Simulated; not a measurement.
**SbS, all-electron reference calculation**

Cell: SbS placed on the sites of the CsCl structure (a generated, not necessarily known, phase), then sheared and rattled, one atom being moved towards a neighbour.

LAPW, all electrons; functional PBE; scalar-relativistic, point nuclei. Brillouin zone: 2×2×2 (half-step shift), Fermi–Dirac smearing of 0.15 eV; a denser mesh would shift the values. In metals such a mesh can move stress, forces and moments by their own size. The run is spin-unpolarised. The cell's electron count is odd, so a run with spin could end lower. Atoms are numbered as listed.

Lattice vectors (Å):
```
 3.4129  0.0521  0.0348
 0.0521  3.5639 -0.0505
 0.0348 -0.0505  3.2770
```

```json
{"atom": "Sb1", "x": "0.0143", "y": "0.0320", "z (fractional)": "0.6783"}
{"atom": "S2", "x": "0.3455", "y": "0.6821", "z (fractional)": "0.3315"}
```

Forces in eV/Å:
```
Sb1  -6.741  8.089  6.877
S2    6.741 -8.089 -6.877
```

Stress (GPa; xx, yy, zz, yz, xz, xy; compression positive): 46.94, 52.75, 52.57, 22.93, -22.63, -24.31.

| Property | Result |
| --- | --- |
| All-electron E − TS, for this scheme | -187232.476 eV |
| Pressure | 50.76 GPa |
| Largest force | 12.577 eV/Å |
